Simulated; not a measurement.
## Polymorphs of LiSi₂

Level of theory: DFT PBE, scalar-relativistic, plane waves, PAW. Settings: cutoff 420 eV, Γ-centred meshes spaced at most about 0.3 Å⁻¹, and about 0.25 Å⁻¹ or finer for metals (2π included), Gaussian smearing. No spin polarisation.

Formation energies are uncorrected and refer to the elements' standard structures at the same level.

These are static total energies at zero pressure. Larger cells and other orderings weren't all tried, so the list isn't exhaustive. The k mesh leaves some 4 meV/atom of noise in the energy of each metallic cell.

Invented guesses were relaxed alike, and ends that match in structure were merged. ΔE counts from the first row. Coordination counts Si atoms around Li (those within 1.25 times the shortest such distance or 1.15 times the sum of covalent radii; a plus sign parts nearer from farther groups; the shortest distance is added where it is long for a bond). The ends were matched against large subsets of the Crystallography Open Database and the Materials Project, so a missing match doesn't prove that a structure is unreported.

```
#                                                              reached from                type and space group  atoms  Å³/atom       coordination  ΔE (meV/atom)  gap on mesh (eV)  in databases                               checks
1                        a relaxed cell, shaken at random and relaxed again                       Cmcm (No. 63)      6     15.3              Li 10              0              0.00      no match  no imaginary mode on a 2×2×1 q mesh
2                       4-connected net of one element, guests in its cages                  P6_3/mmc (No. 194)      6     14.9              Li 12             14              0.00      no match  no imaginary mode on a 2×2×1 q mesh
3                        a relaxed cell, shaken at random and relaxed again                      R-3m (No. 166)      3     18.4               Li 8             20              0.00      no match                                    -
4  4-connected net of one element, guests in its cages, changed on relaxing  cubic Laves (C15), Fd-3m (No. 227)      6     15.3   Li 12 from 3.0 Å             64              0.00      no match                                    -
5                                                      quartz type (P3_221)                    P3_221 (No. 154)      9     16.0             Li 6+4            100              0.00      no match                                    -
6        5-, 6-connected net, elements by coordination, changed on relaxing                     P-3m1 (No. 164)      3     18.5  Li 6+6 from 2.9 Å            110              0.00      no match                                    -
7                        a relaxed cell, shaken at random and relaxed again                       C2/m (No. 12)      3     17.6             Li 4+2            126              0.00      no match                                    -
8                                              cadmium chloride type (R-3m)                      R-3m (No. 166)      3     17.4    Li 6 from 2.8 Å            200              0.00      no match                                    -
9                                marcasite type (Pnnm), changed on relaxing           fluorite, Fm-3m (No. 225)      3     14.9               Li 8            313              0.00      no match                                    -
```

The lowest: Space group Cmcm (No. 63), orthorhombic, a = 3.804 Å, b = 8.116 Å, c = 5.943 Å. Li has 10 Si at 2.72–2.79 Å and 2 Li at 3.05 Å; around Si lie 3 Si at 2.44–2.47 Å, 1 Si at 2.63 Å and 5 Li at 2.72–2.79 Å. Its energy over the elements is −0.05 eV/atom. It lies below the elements, which doesn't yet make it stable against other compounds or structures. An observed structure of this formula, if there is one, may be missing.

```
CELL_PARAMETERS angstrom
1.90216 -4.05823 0.00000
1.90216 4.05823 0.00000
0.00000 0.00000 5.94311
ATOMIC_POSITIONS crystal
Li 0.95830 0.04170 0.25000
Li 0.04170 0.95830 0.75000
Si 0.65887 0.34113 0.04471
Si 0.34113 0.65887 0.54471
Si 0.65887 0.34113 0.45529
Si 0.34113 0.65887 0.95529
```

The second: Space group P6_3/mmc (No. 194), hexagonal, a = 4.281 Å, c = 5.646 Å. Li has 6 Si at 2.76 Å, 2 Li at 2.82 Å and 6 Si at 2.95 Å; Si has 4 Si at 2.44–2.50 Å, 3 Li at 2.76 Å, 3 Li at 2.95 Å and 1 Si at 3.21 Å. Counting Si atoms around Li, the first has Li 10 and the second has Li 12. The first holds Si–Si nets (shortest 2.44 Å); the second holds Si–Si bonds in all directions (shortest 2.44 Å). Shaken at random and relaxed again, row 1 came back. Shaken at random and relaxed again, row 2 falls into row 1, 14 meV/atom lower, so it is a saddle point or a shallow minimum. Shaken at random and relaxed again, row 4 came back. Cells without such a test can be saddle points. Some structure types and database cells were kept out of the candidates from the start, so a known form may be missing.
